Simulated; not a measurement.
## From a trial cell to the properties of MoSi2-type PbCl2

Level of theory: DFT, PBE, scalar-relativistic, no spin polarisation; plane waves to 420 eV with PAW datasets, 14×14×14 k-mesh, Gaussian smearing of 0.05 eV. The datasets are the program's generated set soft_2.

This is a trial structure; measured cells of the compound in the Crystallography Open Database are in space group Pnma.

Starting cell:

```cif
data_structure
_symmetry_space_group_name_H-M 'P 1'
_symmetry_Int_Tables_number 1
_cell_length_a 5.4972
_cell_length_b 5.4972
_cell_length_c 5.4972
_cell_angle_alpha 138.565
_cell_angle_beta 138.565
_cell_angle_gamma 60.039
_cell_volume 72.00
loop_
_atom_site_label
_atom_site_type_symbol
_atom_site_fract_x
_atom_site_fract_y
_atom_site_fract_z
_atom_site_occupancy
Pb1 Pb 0.00000 0.00000 0.00000 1
Cl1 Cl 0.33530 0.33530 0.00000 1
Cl2 Cl 0.66470 0.66470 0.00000 1
```

The steps in volume:

| run | level | k-mesh | kind | V (Å³/atom) | P (GPa) | E − E(final) (meV/atom) | gap on the mesh (eV) |
| --- | --- | --- | --- | --- | --- | --- | --- |
| 1 | PBE | 12×12×12 | cell and atoms relaxed | 30.86 | 0.0 | 0.0 | 3.09 |
| 2 | PBE | 14×14×14 | cell and atoms relaxed | 30.86 | 0.0 | 0.0 | 3.09 |

The cell is relaxed to zero pressure at this level.

The final structure (symmetry read at 0.01 Å). The structure is tetragonal, space group I4/mmm (No. 139). Conventional cell: a = 3.690 Å, b = 3.690 Å, c = 13.599 Å, α = 90.00°, β = 90.00°, γ = 90.00°. Around Pb (site symmetry 4/mmm) lie 8 Cl at 3.08 Å. Around Cl (site symmetry 4mm) lie 4 Pb at 3.08 Å and 1 Cl at 3.27 Å. (Neighbours are counted to 15 % beyond the shortest distance.)

```
atom  site  symmetry       x       y       z
  Pb    2a     4/mmm  0.0000  0.0000  0.0000
  Cl    4e       4mm  0.0000  0.0000  0.3799
```

- At the final geometry the gap, band path included, is 3.08 eV.
- Against the elements' standard states, run alike and uncorrected, the formation energy is -1.04 eV/atom.
- The runs in the table took roughly 5 core-minutes.

**What lies behind the numbers.**

Within 0.6 eV of the edges the projected states are 94 % Cl 3p at the top of the valence band and 72 % Pb 6p at the bottom of the conduction band. The lowest excitation takes an electron from Cl back to Pb, as in ionic insulators.

Shannon's ionic radii give a check on the bond lengths: Pb²⁺ with 8 neighbours 1.29 Å + Cl⁻ 1.81 Å (six-fold value) = 3.10 Å against a computed mean of 3.08 Å. Sums and bonds agree within 3 %, so ion sizes set the bond lengths.

Bader charges against formal ones: Pb +1.25 (+2), Cl −0.62 (−1). The cations give up 62 % of the formal charge; Bader charges stay under formal ones because the anions' density reaches into the cations' basins, the more so the higher the formal charge and the softer the anion.

Kohn–Sham gaps of semilocal functionals lie under measured ones, often by a third or more. For elements this heavy, spin–orbit coupling would shift levels and gaps; it isn't included here. The structure is layered, and this functional has no dispersion term, so the layers' spacing is poorly fixed, often too long, and so is what hangs on it.
